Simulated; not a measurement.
# RbSnBr3: a single-point run

Wanted: a converged single-point run for RbSnBr3, and a check of what comes out. The structure is shown as the input types it. The cell is built on a prototype (cubic perovskite) and needn't be the phase found in nature.

Computed with an electronic-structure code (density functional or hybrid calculation with the settings of its input, plane waves (as first typed), unless a step's input says otherwise).

1 further run of the same task is left out (it didn't finish).

### Step 1. The starting structure

The structure is cubic, space group Pm-3m (No. 221). Conventional cell: a = 5.820 Å, b = 5.820 Å, c = 5.820 Å, α = 90.00°, β = 90.00°, γ = 90.00°. Rb (site symmetry m-3m) is surrounded by 12 Br at 4.12 Å. Sn (site symmetry m-3m) is surrounded by 6 Br at 2.91 Å. Br (site symmetry 4/mmm) has 2 Sn at 2.91 Å and 4 Rb at 4.12 Å as nearest neighbours.

Structure file:

```cif
data_structure
_symmetry_space_group_name_H-M 'P 1'
_symmetry_Int_Tables_number 1
_cell_length_a 5.8201
_cell_length_b 5.8201
_cell_length_c 5.8201
_cell_angle_alpha 90.000
_cell_angle_beta 90.000
_cell_angle_gamma 90.000
_cell_volume 197.15
loop_
_atom_site_label
_atom_site_type_symbol
_atom_site_fract_x
_atom_site_fract_y
_atom_site_fract_z
_atom_site_occupancy
Rb1 Rb 0.00000 0.00000 0.00000 1
Sn1 Sn 0.50000 0.50000 0.50000 1
Br1 Br 0.50000 0.50000 0.00000 1
Br2 Br 0.50000 0.00000 0.50000 1
Br3 Br 0.00000 0.50000 0.50000 1
```

### Step 2. The calculation

File input.yaml:

```yaml
crystal:
  lattice:
    - [5.8200790709, 0.0, 0.0]
    - [0.0, 5.8200790709, 0.0]
    - [0.0, 0.0, 5.8200790709]
  atoms:
    - { symbol: Rb, position: [0.0, 0.0, 0.0] }
    - { symbol: Sn, position: [0.5, 0.5, 0.5] }
    - { symbol: Br, position: [0.5, 0.5, 0.0] }
    - { symbol: Br, position: [0.5, 0.0, 0.5] }
    - { symbol: Br, position: [0.0, 0.5, 0.5] }
kpoints:
  mp_grid: { grid: [4, 4, 4] }
hamiltonian:
  xc: pbe
scf:
  occupations: { method: fixed }
  n_extra_bands: 5
  max_iter: 65
output:
  forces: true
  stress: true
  eigenvalues: true
basis:
  ecutwfc: 160
```

On the command line:

```sh
> dft run input.yaml --threads 4 --pin off --max-ram 4608MiB --backend cpu --events-out ev --progress --plain --runs-dir out
```

What happens when this is run?

The program finished normally, with warnings (cutoff below recommended). Its log warns: «basis.ecutwfc = 160 eV is below the records' recommended 420 eV ...»

The suspect setting: basis.ecutwfc is 160. With so few plane waves the basis is incomplete by a wide margin. The potentials' recommended cutoff is 420 eV.

Run again and compare: delete basis.ecutwfc (the default then holds).

Time and hardware: of two timed runs behind this (inputs of 5 atoms), the shorter took 0.9 s of wall time and the longer 2.3 s, on 4 threads of Arm Neoverse N1. Among them: PBE single point, 2.3 s. The hosts were shared, so the times are rough. The program was a development build.
